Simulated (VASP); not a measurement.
# AgCl (Fm-3m) in VASP: single point with r2SCAN

Aim: the single point of AgCl with r2SCAN.

Everything below comes from runs of VASP 6.6.1. Logs are shortened: lines on timing, memory, paths and dates and some standing lists are left out, and cuts for length are marked.

**Measured values to compare with.**

From a printed reference work, data compilation, for a bulk crystal of AgCl: band gap 3.249 eV (indirect).

The runs below are set against these values where they give the same quantity.

## (1) The cell of the first run

The structure is cubic, space group Fm-3m (No. 225). The conventional cell has a = 5.545 Å, b = 5.545 Å, c = 5.545 Å, α = 90.00°, β = 90.00°, γ = 90.00°. Ag (site symmetry m-3m) has 6 Cl at 2.77 Å within 3.7 Å. Cl (site symmetry m-3m) has 6 Ag at 2.77 Å within 3.7 Å.

## (2) Single point, r2SCAN

The input, POSCAR:

```
AgCl
1.0
    0.0000000000      2.7726392192      2.7726392192
    2.7726392192      0.0000000000      2.7726392192
    2.7726392192      2.7726392192      0.0000000000
Ag Cl
1 1
Direct
    0.0000000000      0.0000000000      0.0000000000
    0.5000000000      0.5000000000      0.5000000000
```

The input, INCAR.step1:

```
  PREC = Accurate
  ENCUT = 550
  ISMEAR = 0
  SIGMA = 0.02
  LREAL = False
  LASPH = True
  NELM = 120
  NBANDS = 16
  GGA = PE
  ALGO = Normal
  EDIFF = 1E-5
  LWAVE = True
  LCHARG = False
  GGA_COMPAT = False
```

The input, INCAR.step2:

```
  PREC = Accurate
  ENCUT = 550
  EDIFF = 1E-6
  ISMEAR = 0
  SIGMA = 0.02
  LREAL = False
  LASPH = True
  NELM = 120
  ALGO = Normal
  ISIF = 2
  LWAVE = False
  LCHARG = True
  METAGGA = R2SCAN
  LMIXTAU = True
  LELF = True
  LVHAR = True
  NBANDS = 16
  ISTART = 1
  GGA_COMPAT = False
```

The input, KPOINTS:

```
Automatic mesh
0
Gamma
  8 8 8
```

Potentials or basis: VASP PAW PBE potentials, release 64 (Ag, Cl).

Command:

```bash
> cat potpaw_PBE.64/Ag/POTCAR potpaw_PBE.64/Cl/POTCAR > POTCAR
> cp INCAR.step1 INCAR
> mpirun -np 1 vasp_std > vasp.out
> cp INCAR.step2 INCAR
> mpirun -np 1 vasp_std > vasp.out
```

OUTCAR:

```text
PREC = Accurate
   ENCUT = 550
   EDIFF = 1E-6
   ISMEAR = 0
   LREAL = False
   LASPH = True
   NELM = 120
   ISIF = 2
   METAGGA = R2SCAN
   ISTART = 1

 ion  position               nearest neighbor table
   1  0.000  0.000  0.000-   2 2.77   2 2.77   2 2.77   2 2.77   2 2.77   2 2.77
   2  0.500  0.500  0.500-   1 2.77   1 2.77   1 2.77   1 2.77   1 2.77   1 2.77

  LATTYP: Found a face centered cubic cell.
 ALAT       =     5.5452784384

  Lattice vectors:

 A1 = (   0.0000000000,   2.7726392192,   2.7726392192)
 A2 = (   2.7726392192,   0.0000000000,   2.7726392192)
 A3 = (   2.7726392192,   2.7726392192,   0.0000000000)

Analysis of symmetry for initial positions (statically):
=====================================================================
 Subroutine PRICEL returns:
 Original cell was already a primitive cell.

 Routine SETGRP: Setting up the symmetry group for a
 face centered cubic supercell.

 Subroutine GETGRP returns: Found 48 space group operations
 (whereof 48 operations were pure point group operations)
 out of a pool of 48 trial point group operations.

The static configuration has the point symmetry O_h .

Analysis of symmetry for dynamics (positions and initial velocities):
=====================================================================
 Subroutine PRICEL returns:
 Original cell was already a primitive cell.

 Routine SETGRP: Setting up the symmetry group for a
 face centered cubic supercell.

 Subroutine GETGRP returns: Found 48 space group operations
 (whereof 48 operations were pure point group operations)
 out of a pool of 48 trial point group operations.

The dynamic configuration has the point symmetry O_h .

 Subroutine INISYM returns: Found 48 space group operations
 (whereof 48 operations are pure point group operations),
 and found     1 'primitive' translations

----------------------------------------------------------------------------------------

                                     Primitive cell

  volume of cell :      42.6295

  direct lattice vectors                    reciprocal lattice vectors
     0.000000000  2.772639219  2.772639219    -0.180333596  0.180333596  0.180333596
     2.772639219  0.000000000  2.772639219     0.180333596 -0.180333596  0.180333596
     2.772639219  2.772639219  0.000000000     0.180333596  0.180333596 -0.180333596

  length of vectors
     3.921103987  3.921103987  3.921103987     0.312346950  0.312346950  0.312346950

  position of ions in fractional coordinates (direct lattice)
     0.000000000  0.000000000  0.000000000
     0.500000000  0.500000000  0.500000000

  ion indices of the primitive-cell ions
   primitive index   ion index
                 1           1
                 2           2

----------------------------------------------------------------------------------------

 KPOINTS: Automatic mesh

Automatic generation of k-mesh.
 Grid dimensions read from file:
 generate k-points for:    8    8    8

 Generating k-lattice:

  Cartesian coordinates                     Fractional coordinates (reciprocal lattice)
    -0.022541699  0.022541699  0.022541699     0.125000000  0.000000000  0.000000000
     0.022541699 -0.022541699  0.022541699     0.000000000  0.125000000  0.000000000
     0.022541699  0.022541699 -0.022541699     0.000000000  0.000000000  0.125000000

  Length of vectors
     0.039043369  0.039043369  0.039043369

  Shift w.r.t. Gamma in fractional coordinates (k-lattice)
     0.000000000  0.000000000  0.000000000

 Subroutine IBZKPT returns following result:
 ===========================================

 Found     29 irreducible k-points:

 Following reciprocal coordinates:
            Coordinates               Weight
  0.000000  0.000000  0.000000      1.000000
  0.125000  0.000000  0.000000      8.000000
  0.250000  0.000000  0.000000      8.000000
  0.375000  0.000000  0.000000      8.000000
  0.500000  0.000000  0.000000      4.000000
  0.125000  0.125000  0.000000      6.000000
[... 16 lines left out ...]
  0.500000  0.250000  0.125000     48.000000
 -0.375000  0.250000  0.125000     24.000000
 [... further k-points ...]
   k-points           NKPTS =     29   k-points in BZ     NKDIM =     29   number of bands    NBANDS=     16
   number of dos      NEDOS =    301   number of ions     NIONS =      2
   total plane-waves  NPLWV =  27000
   dimension x,y,z NGX =    30 NGY =   30 NGZ =   30
   dimension x,y,z NGXF=    60 NGYF=   60 NGZF=   60
   ions per type =               1   1
   NGX,Y,Z   is equivalent  to a cutoff of  12.72, 12.72, 12.72 a.u.
   NGXF,Y,Z  is equivalent  to a cutoff of  25.44, 25.44, 25.44 a.u.
 SYSTEM =  unknown system
   PREC   = accura    normal or accurate (medium, high low for compatibility)
   ISTART =      1    job   : 0-new  1-cont  2-samecut
   ICHARG =      0    charge: 1-file 2-atom 10-const
   ISPIN  =      1    spin polarized calculation?
   LNONCOLLINEAR =      F non collinear calculations
   LSORBIT =      F    spin-orbit coupling
   LASPH  =      T    aspherical Exc in radial PAW
   ENCUT  =  550.0 eV  40.42 Ry    6.36 a.u.   7.50  7.50  7.50*2*pi/ulx,y,z
   NELM   =    120;   NELMIN=  2; NELMDL=  0     # of ELM steps
   EDIFF  = 0.1E-05   stopping-criterion for ELM
   LREAL  =      F    real-space projection
[... 7 lines left out ...]
   TEBEG  =    0.0;   TEEND  =   0.0 temperature during run
   PSTRESS=    0.0 pullay stress
   NELECT =      18.0000    total number of electrons
   NUPDOWN=      -1.0000    fix difference up-down
   EMIN   =  10.00;   EMAX   =-10.00  energy-range for DOS
   EFERMI =   0.00;   METHOD = LEGACY
   ISMEAR =     0;   SIGMA  =   0.02  broadening in eV -4-tet -1-fermi 0-gaus
   EFERMI_NEDOS =   21; number of points for ismear=-14 and -15
   IALGO  =     38    algorithm
   IMIX   =      4    mixing-type and parameters
     AMIX     =   0.40;   BMIX     =  1.00
     AMIX_MAG =   1.60;   BMIX_MAG =  1.00
  volume/ion in A,a.u.               =      21.31       143.84
  Fermi-wavevector in a.u.,A,eV,Ry     =   1.228181  2.320925 20.523410  1.508428
  Thomas-Fermi vector in A             =   2.363116
   LORBIT       =      0    0 simple, 1 ext, 2 COOP (PROOUT), +10 PAW based schemes
   METAGGA = R2SCAN    functional components
   LHFCALC =     F    Hartree Fock is set to
   AEXX    =    0.0000 exact exchange contribution
   IVDW    =     0    specifies the selected vdW correction
   LEPSILON=     F    determine dielectric tensor
   LRPA    =     F    only Hartree local field effects (RPA)
 non-spin polarized calculation
 Gauss-broadening in eV      SIGMA  =   0.02
  energy-cutoff  :      550.00
  volume of cell :       42.63
 maximum number of plane-waves:      1283
 NGX is ok and might be reduce to    30

 number of electron      18.0000005 magnetization

 Free energy of the ion-electron system (eV)
  ---------------------------------------------------
  ext. energy  EPLUGINS =         0.00000000
  ---------------------------------------------------
  free energy    TOTEN  =       -28.64333223 eV

  energy without entropy =      -28.64333223  energy(sigma->0) =      -28.64333223

 E-fermi :   3.6731     XC(G=0): -10.5110

 val. band max:        3.5436620548   @ k =   0.5000   0.0000   0.0000
 cond. band min:       4.9666681072   @ k =   0.0000   0.0000   0.0000
 fundamental gap:      1.4230060525
 Fermi energy:         3.6731050398

 k-point     1 :       0.0000    0.0000    0.0000
  band No.  band energies     occupation
      1     -12.2730      2.00000
      2       1.0965      2.00000
      3       1.0965      2.00000
      4       1.0965      2.00000
      5       1.1093      2.00000
      6       1.1093      2.00000
[... 8 lines left out ...]
     15      17.7608      0.00000
     16      17.7608      0.00000

 k-point     2 :       0.1250    0.0000    0.0000
  band No.  band energies     occupation
      1     -12.2134      2.00000
      2       0.3155      2.00000
      3       0.3736      2.00000
      4       0.3736      2.00000
      5       1.1639      2.00000
      6       1.1639      2.00000
[... 8 lines left out ...]
     15      16.2568      0.00000
     16      16.9004      0.00000

 k-point     3 :       0.2500    0.0000    0.0000
  band No.  band energies     occupation
      1     -12.0638      2.00000
      2      -0.7183      2.00000
      3      -0.2203      2.00000
      4      -0.2203      2.00000
      5       1.2879      2.00000
      6       1.2879      2.00000
[... 8 lines left out ...]
     15      16.4226      0.00000
     16      16.7533      0.00000

 k-point     4 :       0.3750    0.0000    0.0000
  band No.  band energies     occupation
      1     -11.9050      2.00000
      2      -1.5048      2.00000
      3      -0.5988      2.00000
      4      -0.5988      2.00000
      5       1.4165      2.00000
      6       1.4165      2.00000
[... 8 lines left out ...]
     15      17.3178      0.00000
     16      17.3178      0.00000
[... 324 lines left out ...]
 k-point    22 :       0.3750    0.2500    0.1250
  band No.  band energies     occupation
      1     -11.9726      2.00000
      2      -1.1175      2.00000
      3      -0.3072      2.00000
      4       0.0712      2.00000
      5       1.1963      2.00000
      6       1.4089      2.00000
[... 8 lines left out ...]
     15      18.3652      0.00000
     16      19.7132      0.00000

 k-point    23 :       0.5000    0.2500    0.1250
  band No.  band energies     occupation
      1     -11.8595      2.00000
      2      -1.3227      2.00000
      3      -0.6102      2.00000
      4      -0.3440      2.00000
      5       1.3186      2.00000
      6       1.4816      2.00000
[... 8 lines left out ...]
     15      18.6221      0.00000
     16      19.4603      0.00000

 k-point    24 :      -0.3750    0.2500    0.1250
  band No.  band energies     occupation
      1     -11.8114      2.00000
      2      -1.3807      2.00000
      3      -0.6584      2.00000
      4      -0.6140      2.00000
      5       1.4080      2.00000
      6       1.4730      2.00000
[... 8 lines left out ...]
     15      17.7642      0.00000
     16      19.2353      0.00000

 [... further k-points ...]

------------------------ aborting loop because EDIFF is reached ----------------------------------------

  FORCE on cell =-STRESS in cart. coord.  units (eV):
  Direction    XX          YY          ZZ          XY          YZ          ZX
  --------------------------------------------------------------------------------------
  -------------------------------------------------------------------------------------
  Total       -0.0201661     -0.0201661     -0.0201661      0.0000000      0.0000000      0.0000000
  in kB       -0.7579181     -0.7579181     -0.7579181      0.0000000      0.0000000      0.0000000
  external PRESSURE =      -0.7579181 kB  Pullay stress =       0.0000000 kB

 VOLUME and BASIS-vectors are now :
 -----------------------------------------------------------------------------
  energy-cutoff  :      550.00
  volume of cell :       42.63
      direct lattice vectors                 reciprocal lattice vectors
     0.000000000  2.772639219  2.772639219    -0.180333596  0.180333596  0.180333596
     2.772639219  0.000000000  2.772639219     0.180333596 -0.180333596  0.180333596
     2.772639219  2.772639219  0.000000000     0.180333596  0.180333596 -0.180333596

 POSITION                                       TOTAL-FORCE (eV/Angst)
 -----------------------------------------------------------------------------------
      0.00000      0.00000      0.00000        -0.000000      0.000000     -0.000000
      2.77264      2.77264      2.77264         0.000000      0.000000      0.000000
 -----------------------------------------------------------------------------------
    total drift:                               -0.000000      0.000000      0.000000

  FREE ENERGIE OF THE ION-ELECTRON SYSTEM (eV)
  ---------------------------------------------------
  free  energy   TOTEN  =       -28.6433322341 eV

  energy  without entropy=      -28.6433322341  energy(sigma->0) =      -28.64333223
```

Wall time 1.7 min (1 thread of Intel Xeon 8481C, shared host); peak memory 0.18 GiB.

Results:

| Item | Value |
| --- | --- |
| Free energy | -28.6433 eV |
| Pressure | -0.1 GPa |
| Band gap on the k mesh | 1.42 eV (least direct gap 3.70 eV) |

Caveat: the PAW data sets were made with another functional, which shifts forces and pressure a little.

## (3) Against experiment

Step 2. Measured gap of AgCl: 3.249 eV (indirect; a printed reference work, data compilation). This calculation gives 1.42 eV (-1.83 eV). So large a miss can be the level of theory's own, or it may mean another phase, state or a wrong row. Spin-orbit coupling on Ag is left out. The value is that of r2SCAN on a finite k mesh, which can miss the band edges, without temperature or zero-point motion.
